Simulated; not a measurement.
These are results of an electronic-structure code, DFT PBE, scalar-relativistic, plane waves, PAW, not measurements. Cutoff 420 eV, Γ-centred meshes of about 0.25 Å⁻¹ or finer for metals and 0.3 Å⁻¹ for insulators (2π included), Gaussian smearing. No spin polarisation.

These are static total energies at zero pressure.

Two relaxed structures of AlAs4:

A.

```
CELL_PARAMETERS angstrom
3.84311 0.00000 0.00000
-1.92155 3.32823 0.00000
0.00000 0.00000 20.40225
ATOMIC_POSITIONS crystal
Al 0.33333 0.66667 0.04289
Al 0.66667 0.33333 0.95711
As 0.66667 0.33333 0.08913
As 0.33333 0.66667 0.91087
As 0.00000 0.00000 0.26597
As 0.33333 0.66667 0.33050
As 0.66667 0.33333 0.46785
As 0.33333 0.66667 0.53215
As 0.00000 0.00000 0.73403
As 0.66667 0.33333 0.66950
```

B.

```
CELL_PARAMETERS angstrom
2.39371 -5.33022 0.00000
2.39371 5.33022 0.00000
0.00000 0.00000 9.14081
ATOMIC_POSITIONS crystal
Al 0.50000 0.50000 0.00000
Al 0.00000 0.00000 0.50000
As 0.21129 0.50213 0.38584
As 0.49787 0.78871 0.61416
As 0.50213 0.21129 0.61416
As 0.78871 0.49787 0.38584
As 0.00213 0.71129 0.88584
As 0.28871 0.99787 0.11416
As 0.71129 0.00213 0.11416
As 0.99787 0.28871 0.88584
```

Question: Which would you expect to be lower, and how large is the difference?

Answer: A is lower, by 83 meV/atom. A has space group P-3m1 (No. 164), 26.1 Å³/atom and no gap on its mesh; B has space group Ccce (No. 68), 23.3 Å³/atom and no gap. Counting As atoms around Al (those within 1.25 times the shortest such distance or 1.15 times the sum of covalent radii, 1.27 where that leaves under three; a plus sign parts nearer from farther groups), A has Al 3+1 and B has Al 4. A holds As–As nets (shortest 2.58 Å); B holds As–As chains (shortest 2.45 Å). In A, around Al lie 3 As at 2.41 Å, 1 As at 2.69 Å and 3 Al at 2.83 Å; As on its first site is surrounded by 3 Al at 2.41 Å and 1 Al at 2.69 Å; around As on its second site lie 3 As at 2.58 Å; 2 more sites not described. In B, Al is surrounded by 4 As at 2.53 Å; As has 2 As at 2.45–2.50 Å and 1 Al at 2.53 Å. Both come from trial cells of a structure search.

Weakly bound directions are ill-defined at this level, which has no dispersion term (P-3m1, Ccce), and this can change margins and order among such cells. The zero gap of P-3m1 may come from the functional, which often closes small gaps, or the cell may be a true semimetal. With atoms moved at random, A came back. B had no clear such test and can be a saddle point.

Wall time of the runs, where recorded: PBE cell relaxation (2 runs, 10 atoms), 93 s to 13 min each on one thread; PBE phonon run, 17 min on 3 threads. They ran on Arm Neoverse V2. Launch command of the longest: `dft run input.yaml --threads 3 --pin off --max-ram 7680MiB --backend cpu --events-out ev --progress --plain --runs-dir out`. Each time covers all that its run computed. The hosts were shared, and the program was a development build.
